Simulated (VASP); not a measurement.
# MnS: DFT+U run

MnS, R-3m (no. 166), 4 atoms in the cell. LDA, DFT+U; PAW potentials Mn_pv, S (LDA set).

U: 4 eV on Mn d; Moments started: antiparallel; LDAUTYPE: 2.

## Input

INCAR:
```
PREC     = Accurate       # precision mode
ENCUT    = 700            # plane-wave cutoff, eV
EDIFF    = 1E-6           # SCF threshold, eV
NELM     = 200            # most SCF steps
ALGO     = Normal         # electronic algorithm
ISMEAR   = 0              # smearing method
SIGMA    = 0.05           # smearing width, eV
LREAL    = False          # projectors in reciprocal space
LASPH    = True           # aspherical terms in the spheres
LMAXMIX  = 4              # l up to which the mixer works
LORBIT   = 11             # projections on sites
LWAVE    = False          # write WAVECAR
LCHARG   = False          # write CHGCAR
GGA      = CA             # functional
VOSKOWN  = 1            
ISPIN    = 2              # spin polarisation
MAGMOM   = 5 -5 0 0       # initial moments
ISIF     = 2              # what is computed and relaxed
AMIX     = 0.2          
BMIX     = 1E-4         
AMIX_MAG = 0.8          
BMIX_MAG = 1E-4         
LDAU     = True           # DFT+U
LDAUTYPE = 2            
LDAUL    = 2 -1           # shell
LDAUU    = 4 0            # U, eV
LDAUJ    = 0 0          
LDAUPRINT= 1             
```

KPOINTS:
```
Automatic mesh
0
Gamma
  11 11 6
  0 0 0
```

POSCAR:
```
MnS
1.0
    1.8299960138      1.0565486912      2.9709202777
   -1.8299960138      1.0565486912      2.9709202777
    1.8299960138     -5.2827434558      2.9709202777
Mn S
2 2
Direct
    0.0000000000      0.0000000000      0.0000000000
    0.0000000000      0.5000000000      0.5000000000
    0.5000000000      0.7500000000      0.2500000000
    0.5000000000      0.2500000000      0.7500000000
```

Commands:
```
cat potpaw_LDA.64/Mn_pv/POTCAR potpaw_LDA.64/S/POTCAR > POTCAR
mpirun -np 4 vasp_std > vasp.out
```

## Result

- Gap (eV): 1.92
- Largest site moment (muB): 4.45

The moments started antiparallel.

Limits: The series keep one set of starting moments; the moments are antiparallel here, which needn't be the real order.

VASP 6.6.1 took 412 s on 4 cores (Intel Xeon Platinum 8559C (Emerald Rapids)), a shared host.
